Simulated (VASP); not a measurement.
# MgS: convergence, response to an epitaxial strain

MgS, P6_3mc (no. 186), 4 atoms in the cell. PBE, relaxations at fixed in-plane lattice; PAW potentials S, Mg (PBE set). VASP 6.6.1.

Wanted: D ln c / d ln a, c relaxed at each in-plane lattice within 0.03 d ln c / d ln a; biaxial modulus within 3 %.

The series start from Cutoff ENCUT (eV): 350; k mesh: 5 × 5 × 3; EDIFFG: -0.002; Largest in-plane strain: 0.02. Each series keeps the choices made before it, and each single choice may use up half of a tolerance. Times cover all steps of a run.

## Cutoff ENCUT (eV)

| Cutoff ENCUT (eV) | D ln c / d ln a, c relaxed at each in-plane lattice (d ln c / d ln a) | Biaxial modulus (GPa) | Time (s) |
|---|---|---|---|
| 250 | -1.053 | 90.57 | 146 |
| 300 | -0.993 | 92.66 | 119 |
| 350 | -0.989 | 92.14 | 146 |
| 400 | -0.995 | 91.96 | 165 |
| 450 (reference) | -0.995 | 92.02 | 178 |

Chosen: 300, the loosest value from which every tighter one stays within half of the tolerance.

## k mesh

| k mesh | D ln c / d ln a, c relaxed at each in-plane lattice (d ln c / d ln a) | Biaxial modulus (GPa) | Time (s) |
|---|---|---|---|
| 3 × 3 × 2 | -1.072 | 92.73 | 114 |
| 4 × 4 × 2 | -1.004 | 92.97 | 116 |
| 5 × 5 × 3 | -0.993 | 92.66 | 119 |
| 6 × 6 × 4 | -0.995 | 92.4 | 144 |
| 9 × 9 × 5 (reference) | -0.995 | 92.35 | 171 |

Chosen: 4 × 4 × 2.

## EDIFFG

| EDIFFG | D ln c / d ln a, c relaxed at each in-plane lattice (d ln c / d ln a) | Biaxial modulus (GPa) |
|---|---|---|
| -0.05 | -0.949 | 95.29 |
| -0.02 | -0.954 | 94.2 |
| -0.01 | -0.987 | 93.61 |
| -0.005 | -0.998 | 93.2 |
| -0.002 | -1.004 | 92.97 |
| -0.0005 (reference) | -1.011 | 92.48 |

Chosen: -0.005.

## Largest in-plane strain

| Largest in-plane strain | D ln c / d ln a, c relaxed at each in-plane lattice (d ln c / d ln a) | Biaxial modulus (GPa) |
|---|---|---|
| 0.03 | -1.015 | 92.72 |
| 0.02 | -0.998 | 93.2 |
| 0.01 | -0.974 | 93.97 |
| 0.005 (reference) | -0.971 | 93.6 |

Chosen: 0.01.

## All choices together

| Input | D ln c / d ln a, c relaxed at each in-plane lattice (d ln c / d ln a) | Biaxial modulus (GPa) |
|---|---|---|
| only the atoms relax, so c stays (naive) | 0.000 | 131.4 |
| chosen settings | -0.974 | 93.97 |
| reference settings throughout | -0.984 | 91.92 |

The tolerance is met.

## The input

INCAR.step1:
```
ALGO     = Normal         # electronic algorithm
EDIFF    = 1E-8           # SCF threshold, eV
EDIFFG   = -0.002         # ionic threshold
ENCUT    = 300            # plane-wave cutoff, eV
IBRION   = 2              # ionic algorithm
ISIF     = 3              # what is computed and relaxed
ISMEAR   = 0              # smearing method
KPAR     = 4            
LASPH    = True           # aspherical terms in the spheres
LCHARG   = False          # write CHGCAR
LREAL    = False          # projectors in reciprocal space
LWAVE    = False          # write WAVECAR
NELM     = 100            # most SCF steps
NSW      = 60             # ionic steps
POTIM    = 0.5            # step
PREC     = Accurate       # precision mode
SIGMA    = 0.05           # smearing width, eV
```

INCAR.step2, as INCAR.step1 but for:
```
- EDIFFG = -0.002
+ EDIFFG = -0.005
+ LATTICE_CONSTRAINTS = .FALSE. .FALSE. .TRUE.
```

KPOINTS:
```
Automatic mesh
0
Gamma
  4 4 2
  0 0 0
```

POSCAR.step1:
```
MgS
1.0
    4.0346224100      0.0000000000      0.0000000000
   -2.0173112000      3.4940855000      0.0000000000
    0.0000000000      0.0000000000      6.4322941800
S Mg
2 2
Direct
    0.6666666700      0.3333333300      0.8792441500
    0.3333333300      0.6666666700      0.3792441500
    0.3333333300      0.6666666700      0.9957548500
    0.6666666700      0.3333333300      0.4957548500
```

POSCAR.step2:
```
MgS
1.0
    4.0520232497      0.0000000000      0.0000000000
   -2.0260116198      3.5091550692      0.0000000000
    0.0000000000      0.0000000000      6.4684523629
S Mg
2 2
Direct
    0.6666666700      0.3333333300      0.8783148724
    0.3333333300      0.6666666700      0.3783148724
    0.3333333300      0.6666666700      0.9966841276
    0.6666666700      0.3333333300      0.4966841276
```

POSCAR.step4:
```
MgS
1.0
    4.0115030172      0.0000000000      0.0000000000
   -2.0057515036      3.4740635185      0.0000000000
    0.0000000000      0.0000000000      6.4684523629
S Mg
2 2
Direct
    0.6666666700      0.3333333300      0.8783148724
    0.3333333300      0.6666666700      0.3783148724
    0.3333333300      0.6666666700      0.9966841276
    0.6666666700      0.3333333300      0.4966841276
```

POSCAR.step6:
```
MgS
1.0
    4.0317631335      0.0000000000      0.0000000000
   -2.0158815617      3.4916092939      0.0000000000
    0.0000000000      0.0000000000      6.4684523629
S Mg
2 2
Direct
    0.6666666700      0.3333333300      0.8783148724
    0.3333333300      0.6666666700      0.3783148724
    0.3333333300      0.6666666700      0.9966841276
    0.6666666700      0.3333333300      0.4966841276
```

POSCAR.step8:
```
MgS
1.0
    4.0722833660      0.0000000000      0.0000000000
   -2.0361416779      3.5267008445      0.0000000000
    0.0000000000      0.0000000000      6.4684523629
S Mg
2 2
Direct
    0.6666666700      0.3333333300      0.8783148724
    0.3333333300      0.6666666700      0.3783148724
    0.3333333300      0.6666666700      0.9966841276
    0.6666666700      0.3333333300      0.4966841276
```

POSCAR.step10:
```
MgS
1.0
    4.0925434822      0.0000000000      0.0000000000
   -2.0462717360      3.5442466199      0.0000000000
    0.0000000000      0.0000000000      6.4684523629
S Mg
2 2
Direct
    0.6666666700      0.3333333300      0.8783148724
    0.3333333300      0.6666666700      0.3783148724
    0.3333333300      0.6666666700      0.9966841276
    0.6666666700      0.3333333300      0.4966841276
```

Commands (each step's output is kept before the next begins):
```
cat potpaw_PBE.64/S/POTCAR potpaw_PBE.64/Mg/POTCAR > POTCAR
cp INCAR.step1 INCAR
cp POSCAR.step1 POSCAR
mpirun -np 4 vasp_std > vasp.out
# POSCAR: the relaxed cell with a and b scaled by 1
cp INCAR.step2 INCAR
cp POSCAR.step2 POSCAR
mpirun -np 4 vasp_std > vasp.out
cp CONTCAR POSCAR
mpirun -np 4 vasp_std > vasp.out
# POSCAR: the relaxed cell with a and b scaled by 0.99
cp POSCAR.step4 POSCAR
mpirun -np 4 vasp_std > vasp.out
cp CONTCAR POSCAR
mpirun -np 4 vasp_std > vasp.out
# POSCAR: the relaxed cell with a and b scaled by 0.995
cp POSCAR.step6 POSCAR
mpirun -np 4 vasp_std > vasp.out
cp CONTCAR POSCAR
mpirun -np 4 vasp_std > vasp.out
# POSCAR: the relaxed cell with a and b scaled by 1.005
cp POSCAR.step8 POSCAR
mpirun -np 4 vasp_std > vasp.out
cp CONTCAR POSCAR
mpirun -np 4 vasp_std > vasp.out
# POSCAR: the relaxed cell with a and b scaled by 1.01
cp POSCAR.step10 POSCAR
mpirun -np 4 vasp_std > vasp.out
cp CONTCAR POSCAR
mpirun -np 4 vasp_std > vasp.out
```

The chosen input took VASP 6.6.1 94 s on 4 cores (Intel Xeon Platinum 8488C (Sapphire Rapids)), a shared host.

## An input that fails: the whole cell relaxes, so the strain is gone

It runs to its end, but against the unchanged starting input it is off by 0.983 d ln c / d ln a in the D ln c / d ln a, c relaxed at each in-plane lattice, 100 % in the biaxial modulus.

Changes against the starting input:
```
(steps 2 and 3 and 4 and 5 and 6 and 7 and 8 and 9 and 10 and 11)
- LATTICE_CONSTRAINTS = .FALSE. .FALSE. .TRUE.
```
